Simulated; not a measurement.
The calculation used DFT PBE, scalar-relativistic, plane waves, PAW. Cutoff 420 eV, Γ-centred meshes of about 0.25 Å⁻¹ or finer for metals and 0.3 Å⁻¹ for insulators (2π included), Gaussian smearing. No spin polarisation.

Relaxed structures of La2Te3, with energies over the first row. Coordination counts Te atoms around La (those within 1.25 times the shortest such distance or 1.15 times the sum of covalent radii; a plus sign parts nearer from farther groups).

```
#                    form             sites  V (Å³/atom)  coordination  ΔE (meV/atom)
1                   P-4m2  La 2g; Te 2g, 1b         36.2          La 7              0
2                    Immm  La 4i; Te 2d, 4j         42.6          La 6             30
3  tetradymite type, R-3m  La 6c; Te 3a, 6c         42.6        La 3+3             81
4                    Immm  La 4h; Te 2a, 4j         34.4        La 2+6            150
```

A further structure, relaxed alike:

```
La Te
1.0
     8.38291    0.00000    0.00000
    -4.19145    7.25981    0.00000
     0.00000    0.00000    4.23385
La Te
2 3
Direct
  0.33333 0.66667 0.50000
  0.66667 0.33333 0.50000
  0.50000 0.00000 0.00000
  0.00000 0.50000 0.00000
  0.50000 0.50000 0.00000
```

Problem. Place it among the others.

Solution. It falls between rows 3 and 4, 107 meV/atom above row 1, with space group P6/mmm (No. 191) and 51.5 Å³/atom. Counting Te atoms around La, this cell has La 6 and row 1 has La 7. La is surrounded by 6 Te at 3.22 Å; Te has 4 La at 3.22 Å and 6 Te at 4.19–4.23 Å.

For metals, differences of a few meV/atom aren't resolved. Weakly bound directions are ill-defined at this level, which has no dispersion term (R-3m), and this can change margins and order among such cells. These runs have no spin–orbit coupling, which can matter for Te. With atoms moved at random, row 1 and row 3 came back. Row 2, row 4 and the further cell had no clear such test and can be saddle points.

Wall times, where recorded: PBE cell relaxation (5 runs, 5 atoms), 52 s to 2.5 min each on one thread; PBE phonon run, 5.6 min on 3 threads. They ran on Intel Xeon 6975P-C (Granite Rapids). Launch command of the longest: `dft run input.yaml --threads 3 --pin off --max-ram 7680MiB --backend cpu --events-out ev --progress --plain --runs-dir out`. This isn't a like-for-like benchmark. The hosts were shared, so the times are rough. The program was a development build.
